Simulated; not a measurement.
input.yaml

```yaml
crystal:
  lattice:
    - [0.0, 2.8157249164, 2.8157249164]
    - [2.8157249164, 0.0, 2.8157249164]
    - [2.8157249164, 2.8157249164, 0.0]
  atoms:
    - { symbol: Os, position: [0.125, 0.125, 0.125] }
    - { symbol: Os, position: [0.875, 0.875, 0.875] }
hamiltonian:
  xc: blyp
  pseudopotentials:
    kind: paw
    paw:
      Os: "pseudopotentials/Os.paw"
basis:
  ecutwfc: 420
  fft_grid_basis: typed
kpoints:
  mp_grid: { grid: [16, 16, 16], shift: [0, 0, 0] }
magnetization:
  spin_polarized: false
scf:
  occupations: { method: fermi_dirac, width: 0.1 }
```

and its output:

```
Engine: dft, aarch64-unknown-linux-gnu
Pseudopotentials: kind: paw
Pseudopotential: Os, paw, valence charge 16, recommended cutoff 420 eV (normal) 
Functional definition: BLYP
  parameter beta = 0.0042
  parameter a = 0.04918
  parameter b = 0.132
  parameter c = 0.2533
  parameter d = 0.349
  exchange = b88_x(beta = beta)
  correlation = lyp_c(a = a, b = b, c = c, d = d)
Crystal: 2 atoms, lattice volume = 44.648 Å³
Basis set: ecut = 420 eV, 893 PW (Γ), exchange–correlation on 54×54×54 points (8 copies of the dense FFT grid, shifted against one another)
Bands: 20, of which v1, the nominal top of the filled ones, is band 16 counted from 1 (15 counted from 0)
Symmetry: 48 space group operations
Space group: Fd-3m (ITA 227), of the structure as read, at distance tolerance 3.5e-5 Å
k-points: 145 of 4096
Non-local potential: Os, projectors of the file, l = 0: 3, l = 1: 2, l = 2: 2, l = 3: 1
PAW form: soft (Blöchl's): semilocal exchange-correlation on the pseudo side does not see the compensation charge
PAW frozen core: Os, regenerated for the run's functional, and the local potential with it (the file was generated under x = pbe(κ = 0.804, μ = 0.2195149727645171), c = pbe(β = 0.06672455060314922))
PAW one-centre angular grid: Os, 590 points (default); XC on 64 Gauss nodes
Initial density: superposition of atomic densities (neutral atoms: chi_scale 0, normalization atom), corrected by the library's trained network
Initial wavefunctions: pseudopotential atomic-orbital guess
Functional: x = b88, c = lyp
SCF iter   1: F=—  HF=-22817.472150 eV  |F-HF|=—  |Δ(HF+E_count)|=         —  Δρ=1.53e-2  dr2=1.52e-1  ethr=1.77e-3  ⟨swp⟩=5.2  Hψ=12009  notcnv=0
SCF iter   2: F=—  HF=-22817.442572 eV  |F-HF|=—  |Δ(HF+E_count)|=   2.96e-2  Δρ=8.27e-3  dr2=5.05e-2  ethr=4.76e-4  ⟨swp⟩=1.4  Hψ=4135  notcnv=0
SCF iter   3: F=—  HF=-22817.430867 eV  |F-HF|=—  |Δ(HF+E_count)|=   1.17e-2  Δρ=1.95e-3  dr2=2.37e-3  ethr=1.58e-4  ⟨swp⟩=2.0  Hψ=4540  notcnv=0
SCF iter   4: F=—  HF=-22817.430904 eV  |F-HF|=—  |Δ(HF+E_count)|=   3.70e-5  Δρ=4.66e-4  dr2=1.41e-4  ethr=7.41e-6  ⟨swp⟩=2.5  Hψ=4071  notcnv=0
SCF iter   5: F=—  HF=-22817.430975 eV  |F-HF|=—  |Δ(HF+E_count)|=   7.10e-5  Δρ=1.33e-4  dr2=6.69e-6  ethr=4.40e-7  ⟨swp⟩=2.0  Hψ=4087  notcnv=0
SCF iter   6: F=—  HF=-22817.430979 eV  |F-HF|=—  |Δ(HF+E_count)|=   4.35e-6  Δρ=2.69e-5  dr2=2.38e-7  ethr=2.09e-8  ⟨swp⟩=2.1  Hψ=4200  notcnv=0
SCF iter   7: F=-22817.430980 eV  HF=-22817.430980 eV  |F-HF|=2.55e-8  |Δ(HF+E_count)|=   7.58e-7  Δρ=4.54e-6  dr2=5.03e-9  ethr=3.13e-10  ⟨swp⟩=3.0  Hψ=5950  notcnv=0
SCF 1 converged in 7 iterations: F = -22817.430980 eV  dr2 = 5.03e-9
SCF converged after 7 iterations
Free energy (F): -22817.430980 eV
Harris-Foulkes:  -22817.430980 eV  (|F-HF|=2.55e-8)
Internal energy: -22817.370836 eV  (E = F + TS)
E sigma→0 (E₀):  -22817.400908 eV
Entropy (-TS):   -0.060143 eV (-30.072 meV/atom)
Fermi energy:    14.884109 eV
--- Per-component energies (eV) ---
  E_band       = -462.736079
  E_kinetic    = 1118.943501
  E_local      = -2998.503391  (includes V_loc(G=0)·N_el)
  E_nonlocal   = -2.631654
  E_hartree    = 1194.483904
  E_xc         = -521.843614
  E_vxc        = -551.965119  (∫ρ·V_xc dr)
  E_paw        = -18081.968017  (= ΣΔE_a)
  E_vpaw       = -417.545923  (= ΣTr[D̂ρ^β])
  E_aug_tail   = -0.000202  (compensation charges beyond the density's cutoff)
  E_ewald      = -3526.161825
  E_core_change = 0.310460  (= ΣΔE_core)
  E_smearing   = -0.060143  (= −TS)
  E_closure    = 0.000000  (closes the sum)
  Σ components = -22817.430980   (vs F -22817.430980, Δ=0.00e0)
```

Run time: the run behind this (2 atoms in its input) took 2 s (wall time) on 2 threads of Arm Neoverse V2. The host was shared, so the time is rough. The program was a development build.
